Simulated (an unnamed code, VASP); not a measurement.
One calculation of ZnO, two programs

```
Zn O
1.0
     3.26560    0.00000    0.00000
    -1.63280    2.82810    0.00000
     0.00000    0.00000    7.99854
Zn O
3 3
Direct
  0.00000 0.00000 0.00000
  0.33333 0.66667 0.33333
  0.66667 0.33333 0.66666
  0.00000 0.00000 0.25000
  0.33333 0.66667 0.58334
  0.66667 0.33333 0.91667
```

Alike in both runs: functional PBE; k mesh 9 × 9 × 4; occupations gaussian, width 0.02 eV; no spin polarisation.

The unnamed code relaxed the structure, and its values are those at the end. VASP's run is a single point on that final structure, the one shown.

|  | VASP | unnamed code |
| --- | --- | --- |
| version | VASP 6.6.1 | unnamed code |
| potentials or method | VASP PAW PBE potentials, release 64 (Zn, O) | scalar-relativistic, plane waves, PAW |
| plane-wave cutoff (eV) | 520 | 420 |
| valence electrons in the cell | 54 | 54 |

|  | VASP | unnamed code | unnamed code less VASP |
| --- | --- | --- | --- |
| gap on the k mesh at the Fermi level (eV) | 0.63 | 0.64 | +0.015 |
| least direct gap on the mesh (eV) | 0.63 | 0.64 | +0.015 |
| pressure (GPa) | 0.9 | 0.0 | -0.89 |

How long it took:

|  | unnamed code | VASP |
| --- | --- | --- |
| wall time | 33 s | not given |
| run on | 1 thread | 1 core |
| processor | Intel Xeon 6975P-C (Granite Rapids) | AMD EPYC 7R43 (Zen 3) |
| launch command | `dft run input.yaml --threads 1 --pin off --max-ram 2560MiB --backend cpu --events-out ev --progress --plain --runs-dir out` | `mpirun -np 1 vasp_std > vasp.out` |

Each run was timed once on a shared host, so it is rough. The unnamed code's time covers its whole relaxation, of 7 steps. The unnamed code was a development build. These times show the scale of the cost.
